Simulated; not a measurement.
ZnGe₂N₂ polymorphs, one row open

Level of theory: DFT PBE, scalar-relativistic, plane waves, PAW. All cells share a 420 eV cutoff and Γ-centred k meshes spaced at most about 0.3 Å⁻¹ (about 0.25 or finer for metals, 2π included). No spin polarisation.

Temperature and zero-point effects are left out. Rows are sorted by volume; energies count from the lowest form computed. Coordination counts N atoms around Ge and Zn (those within 1.25 times the shortest such distance or 1.15 times the sum of covalent radii; a plus sign parts nearer from farther groups; the shortest distance is added where it is long for a bond; a slash parts the counts of unlike sites). The table shows 7 of 12 forms computed.

| row | form | source | atoms | coordination | V (Å³/atom) | gap on mesh (eV) | ΔE (meV/atom) |
| --- | --- | --- | --- | --- | --- | --- | --- |
| 1 | P-3m1 | invented | 5 | Zn 2, Ge 3 | 13.6 | 0 | 30 |
| 2 | Ibam | invented | 10 | Zn 4, Ge 2 | 14.1 | 0 | 52 |
| 3 | Cmmm | invented | 5 | Zn 8 from 3.5 Å, Ge 4 | 15.1 | 0 | 564 |
| 4 | R-3m | invented | 5 | Zn 6, Ge 3 | 15.3 | 1.09 | ? |
| 5 | P-3m1 | invented | 5 | Zn 6 from 3.5 Å, Ge 3 | 15.5 | 0 | 129 |
| 6 | P-6m2 | invented | 5 | Zn 6+6 from 3.4 Å, Ge 6 from 2.9 Å/6+6 from 3.4 Å | 19.8 | 0 | 539 |
| 7 | Cmc2_1 | invented | 10 | Zn 6 from 3.5 Å, Ge 3 | 20.0 | 0 | 0 |

The cell of row 4:

```xyz
5
Lattice="1.5230 0.8793 9.5138 -1.5230 0.8793 9.5138 0.0000 -1.7586 9.5138" Properties=species:S:1:pos:R:3 pbc="T T T"
Zn    0.0000    0.0000    0.0000
Ge    0.0000    0.0000    6.9694
Ge    0.0000    0.0000   21.5720
N     0.0000    0.0000   10.9252
N     0.0000    0.0000   17.6162
```

**Question.** Estimate the missing energy, and say where the row ranks.

**Answer.** 130 meV/atom, which puts it level, within the accuracy, with row 5 and below row 6. The shortest distance is 2.09 Å (Ge–N) in row 4 and 1.87 Å (Ge–N) in the lowest form (row 7).

An observed structure of this formula, if there is one, may be missing.

Weakly bound directions are ill-defined at this level, which has no dispersion term (P-3m1 at 15.5 Å³/atom, R-3m, Cmmm), and this can change margins and order among such cells. Kohn–Sham gaps at this level usually fall short of measured ones. The zero gap of P-3m1 at 13.6 Å³/atom, Ibam, P-3m1 at 15.5 Å³/atom, Cmmm may come from the functional, which often closes small gaps. Cells relaxed within their symmetry can be saddle points. Some candidate types were left out of the draw beforehand, so a known form may be missing.
